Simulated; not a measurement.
## ThS in the CsCl-type structure

Level of theory: DFT, PBE, scalar-relativistic, no spin polarisation; plane waves to 420 eV with PAW datasets, Γ-centred 10×10×10 mesh, 0.05 eV Gaussian smearing; PAW files: the program's generated set soft_2.

```
Th S
1.0
     3.53515    0.00000    0.00000
     0.00000    3.53515    0.00000
     0.00000    0.00000    3.53515
Th S
1 1
Cartesian
  0.0000 0.0000 0.0000
  1.7676 1.7676 1.7676
```

This is a trial structure; measured cells of the compound in the Crystallography Open Database are in space group Fm-3m (rock salt).

The geometry was relaxed with PBE and stays fixed; the gap of the first row includes a band path, the others are on their meshes. A negative pressure means that the level wants a smaller cell.

```json
{"level": "PBE", "k-mesh": "10×10×10", "gap (eV)": "metal", "P (GPa)": "0.0", "f electrons (Löwdin)": "0.57", "rough cost (core-min)": "–"}
{"level": "HSE06", "k-mesh": "6×6×6", "gap (eV)": "metal", "P (GPa)": "-1.4", "f electrons (Löwdin)": "0.41", "rough cost (core-min)": "2.5"}
{"level": "r²SCAN", "k-mesh": "10×10×10, 500 eV", "gap (eV)": "metal", "P (GPa)": "1.1", "f electrons (Löwdin)": "0.52", "rough cost (core-min)": "0.23"}
{"level": "LDA", "k-mesh": "10×10×10", "gap (eV)": "metal", "P (GPa)": "-6.3", "f electrons (Löwdin)": "0.58", "rough cost (core-min)": "0.1"}
```

(1) What do the gap and the pressure become under PBEsol (10×10×10)?

(2) Give the gap and the pressure for PBE with spin–orbit coupling (10×10×10).

Answers:

(1) Gap zero (metallic), pressure -4.5 GPa; cost about 6 core-seconds.

(2) Gap zero (metallic), pressure 0.0 GPa; cost about 30 core-seconds.

**Reading the ladder.**

The pressures rise from LDA over PBEsol to PBE. The gradient terms favour an uneven density and so weaken the binding; PBEsol's are smaller than PBE's, and LDA has none.

The hybrid's mesh is coarser. The hybrid's pressure is less tightly converged. Pressures are a third of the stress tensor's trace; costs are rough, on shared cores.
